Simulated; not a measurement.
# TbTe in the rocksalt structure

Method: PBE, scalar-relativistic; collinear spin; PAW, 420 eV, 10×10×10 k-mesh, Gaussian smearing of 0.05 eV; PAW files: the program's generated set soft_2.

```
CELL_PARAMETERS angstrom
0.00000 3.13975 3.13975
3.13975 0.00000 3.13975
3.13975 3.13975 0.00000
ATOMIC_POSITIONS crystal
Tb 0.50000 0.50000 0.50000
Te 0.00000 0.00000 0.00000
```

The start was a prototype's sites filled with these elements; the Crystallography Open Database holds the compound in this structure.

Magnetic state: ferromagnetic, site spin moments Tb 5.57 μB.

Q: Which orbitals carry the states at the Fermi level, and how many states are there?

A: Within 0.1 eV of it: Tb 4f 85 %, Tb 5d 13 % (shares among the projected shells; no valence p shell of Tb is among them). The density of states at the Fermi level is about 4.9 states/eV per cell, averaged over 0.3 eV.

Density of states (tetrahedra, averaged over 0.3 eV; states/eV per cell of 2 atoms; energy in eV from the Fermi level; projections on Löwdin-orthogonalised atomic orbitals, summed over sites):

```csv
E,total,Tb 4f down,Tb 4f up,Te 5p,Tb 5d up,Tb 5d down
-5.80,0.1,0.0,0.0,0.0,0.0,0.0
-5.50,0.6,0.0,0.0,0.3,0.1,0.1
-5.20,1.4,0.0,0.0,0.8,0.2,0.1
-4.90,2.1,0.0,0.1,1.3,0.2,0.2
-4.60,1.7,0.0,0.1,1.2,0.1,0.1
-4.30,1.3,0.0,0.4,0.6,0.1,0.0
-4.00,16.7,0.0,14.4,1.6,0.3,0.2
-3.70,6.8,0.0,2.6,2.9,0.5,0.6
-3.40,5.9,0.0,2.5,2.4,0.4,0.5
-3.10,4.1,0.0,2.2,1.4,0.2,0.2
-2.80,2.0,0.0,0.8,0.9,0.2,0.1
-2.50,0.6,0.0,0.1,0.4,0.1,0.0
-2.20,0.2,0.0,0.0,0.1,0.0,0.0
-1.90,0.0,0.0,0.0,0.0,0.0,0.0
-1.60,0.0,0.0,0.0,0.0,0.0,0.0
-1.30,0.0,0.0,0.0,0.0,0.0,0.0
-1.00,0.1,0.0,0.0,0.0,0.1,0.0
-0.70,0.4,0.0,0.0,0.0,0.2,0.2
-0.40,0.9,0.3,0.0,0.0,0.2,0.3
-0.10,6.2,5.4,0.0,0.1,0.3,0.4
0.20,7.0,6.2,0.0,0.1,0.4,0.2
0.50,3.3,2.2,0.0,0.1,0.5,0.4
0.80,8.7,7.4,0.0,0.1,0.6,0.3
1.10,2.2,0.8,0.0,0.1,0.7,0.4
1.40,2.1,0.3,0.0,0.1,0.8,0.6
1.70,2.6,0.1,0.0,0.1,1.1,0.6
2.00,2.9,0.1,0.0,0.2,1.2,0.8
2.30,4.2,0.0,0.0,0.2,1.8,1.1
2.60,2.6,0.0,0.0,0.2,0.7,1.1
2.90,4.0,0.0,0.0,0.4,1.4,1.5
3.20,2.6,0.0,0.0,0.3,0.9,0.7
3.50,2.8,0.0,0.0,0.4,0.5,1.0
3.80,3.2,0.0,0.0,0.4,0.3,1.5
4.10,1.5,0.0,0.0,0.2,0.2,0.4
4.40,1.4,0.0,0.0,0.2,0.1,0.3
4.70,1.4,0.0,0.0,0.2,0.2,0.2
5.00,1.5,0.0,0.0,0.2,0.1,0.2
5.30,1.1,0.0,0.0,0.1,0.1,0.1
5.60,0.4,0.0,0.0,0.0,0.0,0.1
5.90,0.6,0.0,0.0,0.1,0.2,0.0
```

Without a U the open 4f shell is pinned at the Fermi level, an artefact: in the real crystal it splits into occupied and empty levels away from it, and its large orbital moment is missing here. No spin–orbit coupling, a notable omission for heavy elements. The run wasn't fully tested for a lower electronic state. The order of the orbitals lowers the symmetry, along an axis that is one of several equivalent ones. Site moments are of spin, integrated over atomic spheres. Only parallel moments were tried, so the real magnetic order may be another.

A lower state of the open shells can't be excluded, and forces and pressures are less sure for it. The relaxed cell is 9 % larger in volume than the cell of this structure in the Crystallography Open Database (28.51 Å³/atom, 1987). A miss this large may not be the functional's alone: the entry can be off stoichiometry, of another temperature or inexact.

Time and hardware: the run behind this (2 atoms in its input, 2 SCF iterations) took 60 s on 2 threads of Arm Neoverse V2, with a peak memory of 1.4 GiB. Command: `dft run input.yaml --threads 2 --pin off --max-ram 2662MiB --backend cpu --events-out ev --progress --plain --runs-dir out`. The host was shared, so the time is rough. The program was a development build.
